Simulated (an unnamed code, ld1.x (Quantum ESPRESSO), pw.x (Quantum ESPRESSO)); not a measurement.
From atom to crystal: PAW potential for selenium (Se)

Se (Z = 34), PAW, made with ld1.x (Quantum ESPRESSO) 7.5 (PBE, scalar-relativistic). Core [Ar], reference 3d10 4s2 4p4. Waves: 4s (bound): rcut 1.56, rcutus 2.00 bohr; 4s channel at 3.85 Ry: rcut 1.56, rcutus 2.00 bohr; 4p (bound): rcut 2.12, rcutus 2.74 bohr; 4p channel at 4.25 Ry: rcut 2.12, rcutus 2.74 bohr; 3d (bound): rcut 1.50, rcutus 1.68 bohr; 3d channel at -3.55 Ry: rcut 1.50, rcutus 1.68 bohr. Local part: all-electron potential smoothed inside 1.56 bohr (lloc = -1). Core correction: Bessel-smoothed model core inside 0.80 bohr. Augmentation charge: PSQ, radius 1.38 bohr.

Crystal test: fcc Se in pw.x 7.5, no spin, 13³ k-points, Fermi–Dirac smearing 0.01 Ry, cutoffs 75/600 Ry. The lattice is a test structure that the element need not adopt, and mesh and smearing are coarse.

pw.x input:

```
&control
  calculation='scf', prefix='x', pseudo_dir='./', outdir='./tmp', tstress=.true., disk_io='none'
/
&system
  ibrav=0, nat=1, ntyp=1, ecutwfc=75, ecutrho=600, nbnd=16,
  occupations='smearing', smearing='fd', degauss=0.01
/
&electrons
  conv_thr=1e-09, mixing_beta=0.4, electron_maxstep=70
/
ATOMIC_SPECIES
Se 1.0 Se.UPF
CELL_PARAMETERS angstrom
  0.00000000 2.16923430 2.16923430
  2.16923430 0.00000000 2.16923430
  2.16923430 2.16923430 0.00000000
ATOMIC_POSITIONS crystal
Se 0.0000 0.0000 0.0000
K_POINTS automatic
13 13 13 0 0 0
```

```bash
pw.x < Se.scf.in > Se.scf.out
```

Problem. How does the run end?

Solution. Failed: no self-consistency to 1e-9 Ry within 70 iterations. Atomic configuration tests: test run stopped at test 1 of 7 (negative rho). The log shows:

```
     scf convergence threshold =      1.0E-09
     Exchange-correlation= SLA  PW   PBX  PBC
     number of k points=    84  Fermi-Dirac smearing, width (Ry)=  0.0100
     iteration #  1     ecut=    75.00 Ry     beta= 0.40
     negative rho (up, down):  3.417E-01 0.000E+00
     total energy              =    -402.07699409 Ry
     estimated scf accuracy    <     101.05970753 Ry
     iteration #  2     ecut=    75.00 Ry     beta= 0.40
     negative rho (up, down):  6.877E+00 0.000E+00
     total energy              =    -400.61356401 Ry
     estimated scf accuracy    <      46.57118821 Ry
     iteration #  3     ecut=    75.00 Ry     beta= 0.40
     negative rho (up, down):  1.176E+00 0.000E+00
     total energy              =    -401.32696349 Ry
     estimated scf accuracy    <       7.72423441 Ry
     iteration #  4     ecut=    75.00 Ry     beta= 0.40
     negative rho (up, down):  4.203E+01 0.000E+00
     total energy              =    -375.71431333 Ry
     estimated scf accuracy    <       1.28529990 Ry
     [... 62 iterations left out ...]
     iteration # 67     ecut=    75.00 Ry     beta= 0.40
     negative rho (up, down):  1.008E+01 0.000E+00
     total energy              =    -401.00456731 Ry
     estimated scf accuracy    <     110.35236115 Ry
     iteration # 68     ecut=    75.00 Ry     beta= 0.40
     negative rho (up, down):  9.032E+00 0.000E+00
     total energy              =    -401.39993020 Ry
     estimated scf accuracy    <      83.84735121 Ry
     iteration # 69     ecut=    75.00 Ry     beta= 0.40
     negative rho (up, down):  9.322E+00 0.000E+00
     total energy              =    -401.29716227 Ry
     estimated scf accuracy    <     178.35670349 Ry
     iteration # 70     ecut=    75.00 Ry     beta= 0.40
     negative rho (up, down):  1.175E+01 0.000E+00
     total energy              =    -401.02730774 Ry
     estimated scf accuracy    <     145.13458513 Ry
     convergence NOT achieved after  70 iterations: stopping
     Message from routine punch:
     Nothing written, as per user request (disk_io='none')
```
